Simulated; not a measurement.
**P started in the widest void in chalcopyrite ZnSnP2, 65 atoms, charge −1**

All numbers come from an electronic-structure code (PAW, plane waves, no spin–orbit coupling) at the single k point (¼, ¼, ¼) without its symmetry partners. The atoms were relaxed with PBEsol in a fixed cell; other functionals are single points on those atoms unless said otherwise. The valence top and gap of the host come from its small cell on a dense mesh, with the band extrema sought between the mesh points, lined up by the mean potential, PBEsol gap 0.80 eV, HSE06 gap 1.72 eV. The charge correction uses an assumed dielectric constant of 10.

Cell: a = 11.244 Å, b = 11.244 Å, c = 11.281 Å, α = 90.00°, β = 90.00°, γ = 90.00°.

Nearest atoms after relaxation, from the placed atom (for vacancies from the middle of the vacant sites): P at 2.16 Å, P at 2.26 Å, Sn at 2.41 Å, P at 2.89 Å, Zn at 2.89 Å, Sn at 2.92 Å, P at 3.32 Å, Zn at 3.34 Å.

Chemical potentials μ are those of reference phases of the elements at zero temperature by the same functional (the usual solids, diamond for C, grey Sn, and the molecules H2, N2, O2, F2, Cl2, Br2 and S8).

| functional | E(defect) − E(host) − Σ nμ + q·E_VBM (eV) | monopole (eV) | alignment (eV) | formation energy at E_F = VBM (eV) | moment (μB) | wall time, shared host |
| --- | --- | --- | --- | --- | --- | --- |
| PBEsol | 3.37 | 0.18 | -0.11 | 3.44 | 0 (no spin) | 10 s on NVIDIA GB200 (relaxation) |
| HSE06 | 4.56 | 0.18 | -0.11 | 4.63 | 0 (no spin) | 26 s on NVIDIA GB200 |

HSE06 one-electron levels near the gap (the ten most localised at most), from the host's valence top, not corrected for the charge's images:

| level (eV) | spin | filling | atoms sharing it | element of the atom with most weight |
| --- | --- | --- | --- | --- |
| -0.21 | both | 2.00 | 29.4 | spread |
| 0.06 | both | 2.00 | 24.4 | spread |
| 0.38 | both | 2.00 | 10.0 | P |
| 1.98 | both | 0.00 | 46.5 | spread |

All elements are taken at their own reference at once; growth conditions shift these energies, within the limits that competing phases set.

One k point and a cell of this size can leave errors of several tenths of an eV in such numbers.
